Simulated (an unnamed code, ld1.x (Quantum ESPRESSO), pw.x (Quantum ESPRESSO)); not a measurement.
## Equation-of-state test of one TM potential (Ru)

ld1.x (Quantum ESPRESSO) 7.5 input, shortened:

```
&input
   title='Ru', zed=44., rel=1, dft='PBE', iswitch=3,
   config='[Kr] 4d7 5s0 5p0'
 /
 &inputp
   pseudotype=2, tm=.true., lloc=1,
   nlcc=.true., rcore=1.15
 /
3
5S  1  0   0.00   0.00  2.40  2.40  0.0
4D  3  2   7.00   0.00  1.85  1.85  0.0
5P  2  1   0.00   0.00  3.60  3.60  0.0
 &test
   configts(1)='4d7 5s0 5p0'
 /
```

Atomic tests: cutoffs needed: 50 Ry and 55 Ry (the cutoffs (Ry, on a coarse ladder) from which the occupation-weighted sum of valence levels, in a spherical-Bessel basis at the reference potential, stays within 10 and 1 mRy of its value at 400 Ry); ghost test: no extra level below or beside the all-electron valence levels (s, d, p, f tested) (spherical-Bessel basis up to 400 Ry, 20 bohr box); configuration tests: 2 of 7 tests not solved or not reliable.

Crystal test: sc Ru in pw.x 7.5, no spin, 13³ k-points, Fermi–Dirac smearing 0.01 Ry, cutoffs 70/280 Ry. The reference is all-electron LAPW (unnamed code) with the same functional, mesh and smearing; V0 and B0 come from Birch–Murnaghan fits to the pressures at five volumes. Errors are pseudo minus all-electron; Δ is the rms difference of the E(V) curves that follow from these fits, minima aligned, over ±6 % about the mean V0. Mesh and smearing are coarse, so the numbers serve the comparison and aren't converged zero-temperature values; the lattice is a test structure that the element need not adopt.

```json
{"V (Å³/atom)": "15.074", "P all-electron (GPa)": "12.76", "P pseudo (GPa)": "47.88"}
{"V (Å³/atom)": "15.470", "P all-electron (GPa)": "5.99", "P pseudo (GPa)": "37.36"}
{"V (Å³/atom)": "15.867", "P all-electron (GPa)": "0.13", "P pseudo (GPa)": "28.24"}
{"V (Å³/atom)": "16.264", "P all-electron (GPa)": "-4.94", "P pseudo (GPa)": "20.33"}
{"V (Å³/atom)": "16.660", "P all-electron (GPa)": "-9.32", "P pseudo (GPa)": "13.46"}
```

All-electron: a0 = 2.513 Å (V0 = 15.88 Å³/atom), B0 = 217.0 GPa.

Pseudopotential: mean pressure error (GPa): +28.53. The pressure does not cross zero within the volumes sampled, so no fit is given. The largest radius (3.60 bohr) exceeds half the bond length (2.37 bohr), so the spheres overlap, which is one possible source of error among others. This is a poor potential for the solid. Atomic configuration tests: 2 of 7 tests not solved or not reliable. The logarithmic derivative shows an extra or strongly shifted pseudo pole above the reference energy (s near 1.12 Ry).

At the middle volume, how do free energy and pressure move when the wave cutoff is lowered (ecutrho kept at four times it)?

| cutoff (Ry) | shift of F (meV/atom) | shift of P (GPa) |
| --- | --- | --- |
| 32 | +3399.9 | -141.42 |
| 42 | +368.3 | -26.15 |
| 56 | +4.6 | -0.36 |

Input at the middle volume:

```
&control
  calculation='scf', prefix='x', pseudo_dir='./', outdir='./tmp', tstress=.true., disk_io='none'
/
&system
  ibrav=0, nat=1, ntyp=1, ecutwfc=70, ecutrho=280, nbnd=11,
  occupations='smearing', smearing='fd', degauss=0.01
/
&electrons
  conv_thr=1e-09, mixing_beta=0.4, electron_maxstep=70
/
ATOMIC_SPECIES
Ru 1.0 Ru.UPF
CELL_PARAMETERS angstrom
  2.51284060 0.00000000 0.00000000
  0.00000000 2.51284060 0.00000000
  0.00000000 0.00000000 2.51284060
ATOMIC_POSITIONS crystal
Ru 0.0000 0.0000 0.0000
K_POINTS automatic
13 13 13 0 0 0
```

```bash
pw.x < Ru.scf.in > Ru.scf.out
```

Lines of the output:

```
Message from routine setup:
     using ibrav=0 with symmetry is DISCOURAGED, use correct ibrav instead
     lattice parameter (alat)  =       4.7486  a.u.
     unit-cell volume          =     107.0758 (a.u.)^3
     number of electrons       =         8.00
     number of Kohn-Sham states=           11
     kinetic-energy cutoff     =      70.0000  Ry
     charge density cutoff     =     280.0000  Ry
     scf convergence threshold =      1.0E-09
     Exchange-correlation= PBE
     number of k points=    84  Fermi-Dirac smearing, width (Ry)=  0.0100
     iteration #  1     ecut=    70.00 Ry     beta= 0.40
     total energy              =     -47.16721641 Ry
     estimated scf accuracy    <       0.95319981 Ry
     iteration #  2     ecut=    70.00 Ry     beta= 0.40
     total energy              =     -47.25286321 Ry
     estimated scf accuracy    <       0.04136708 Ry
     iteration #  3     ecut=    70.00 Ry     beta= 0.40
     total energy              =     -47.26181424 Ry
     estimated scf accuracy    <       0.00016409 Ry
     iteration #  4     ecut=    70.00 Ry     beta= 0.40
     total energy              =     -47.26186390 Ry
     estimated scf accuracy    <       0.00012984 Ry
     iteration #  5     ecut=    70.00 Ry     beta= 0.40
     total energy              =     -47.26188379 Ry
     estimated scf accuracy    <       0.00000080 Ry
     iteration #  6     ecut=    70.00 Ry     beta= 0.40
     total energy              =     -47.26188394 Ry
     estimated scf accuracy    <       0.00000004 Ry
     iteration #  7     ecut=    70.00 Ry     beta= 0.40
     total energy              =     -47.26188394 Ry
     estimated scf accuracy    <          1.6E-09 Ry
     iteration #  8     ecut=    70.00 Ry     beta= 0.40
     the Fermi energy is    14.0756 ev
!    total energy              =     -47.26188394 Ry
     estimated scf accuracy    <          3.0E-10 Ry
     smearing contrib. (-TS)   =      -0.00652704 Ry
     The total energy is F=E-TS. E is the sum of the following terms:
     one-electron contribution =      11.16199555 Ry
     hartree contribution      =       3.23886391 Ry
     xc contribution           =     -23.41593854 Ry
     ewald contribution        =     -38.24027782 Ry
     convergence has been achieved in   8 iterations
          total   stress  (Ry/bohr**3)                   (kbar)     P=      282.43
     Message from routine punch:
     Nothing written, as per user request (disk_io='none')
```

The run at the middle volume (84 k-points, 8 iterations) took about 4.5 s on one core of a shared host (AMD EPYC 9R14, 96 threads, 370 GiB, load 69).
